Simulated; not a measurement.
# LuSb (NiAs type): other levels of theory at one geometry

The task here is to estimate one member of a computed series from the others.

Computed with an electronic-structure code (DFT at several levels, plane waves, PAW, unless a step's input says otherwise).

2 further runs of the same task are left out: 2 that didn't finish. Runs told in other sessions of the task aren't counted.

**The structure to begin with**

Symmetry: P6_3/mmc, No. 194, hexagonal system. Conventional cell: a = 4.300 Å, b = 4.300 Å, c = 7.245 Å, α = 90.00°, β = 90.00°, γ = 120.00°. Around Lu (site symmetry -3m) lie 6 Sb at 3.07 Å. Around Sb (site symmetry -6m2) lie 6 Lu at 3.07 Å.

Structure file:

```xyz
4
Lattice="4.2996 0.0000 0.0000 -2.1498 3.7236 0.0000 0.0000 0.0000 7.2455" Properties=species:S:1:pos:R:3 pbc="T T T"
Lu    0.0000    0.0000    0.0000
Lu    0.0000    0.0000    3.6227
Sb    0.0000    2.4824    1.8114
Sb    2.1498    1.2412    5.4341
```

An earlier run at PBE left this cell at 29.000 Å³/atom and 0.01 GPa (8×8×6 mesh), no gap.

Levels to run: PBE+SOC; r²SCAN; PBEsol; LDA. Hardware: 2 threads of Arm Neoverse V2, shared host.

Set-up of the first run:

Input file input.yaml:

```yaml
crystal:
  lattice:
    - [4.2996279811, 0.0, 0.0]
    - [-2.1498139905, 3.7235870584, 0.0]
    - [0.0, 0.0, 7.2454871474]
  atoms:
    - { symbol: Lu, position: [0.0, 0.0, 0.0] }
    - { symbol: Lu, position: [0.0, 0.0, 0.5] }
    - { symbol: Sb, position: [0.3333333333, 0.6666666667, 0.25] }
    - { symbol: Sb, position: [0.6666666667, 0.3333333333, 0.75] }
basis:
  ecutwfc: 420
  ecutrho_ratio: 4
kpoints:
  mp_grid: { grid: [8, 8, 6] }
hamiltonian:
  xc: pbe
scf:
  occupations: { method: gaussian, width: 0.05 }
output:
  forces: true
  stress: true
  eigenvalues: true
  populations: true
  hubbard: { sites: [{ species: Lu, l: f }] }
  dos: { projected: true, de: 0.02 }
  write_density: true
  write_potential: true
  elf: true
  volumetric_format: npy
magnetization:
  noncollinear: true
  spin_orbit: true
```

Command:

```bash
> dft run input.yaml --threads 2 --pin off --max-ram 2662MiB --backend cpu --events-out ev --progress --plain --runs-dir out
```

Steps of the session up to this table: PBE+SOC; r²SCAN; PBEsol; LDA.

One table of the session follows, with a row left open; its other results are not shown here.

```
  level  pressure (GPa)
    PBE             0.0
    LDA            -4.9
 PBEsol               ?
PBE+SOC            -0.2
 r²SCAN            -0.6
```

**Question.** Estimate the row for PBEsol.

As computed: pressure (GPa): -2.8. In the column «pressure (GPa)» it lies between LDA (-4.9) and r²SCAN (-0.6).

The pressure runs from -4.9 GPa (LDA) to 0.0 GPa (PBE); a negative pressure means that level wants a smaller cell, a positive one a larger cell. Total energies of different levels have different zeros and can't be compared.

Wall-clock times with 4 atoms in the input: LDA single point, 8.8 s; PBEsol single point, 8.9 s; r2SCAN single point, 22 s; PBE single point, 50 s; PBE single point with spin-orbit coupling, 89 s. They ran on 2 threads of Arm Neoverse V2. This isn't a like-for-like benchmark. The machines were shared, so the times are rough. The program was a development build.
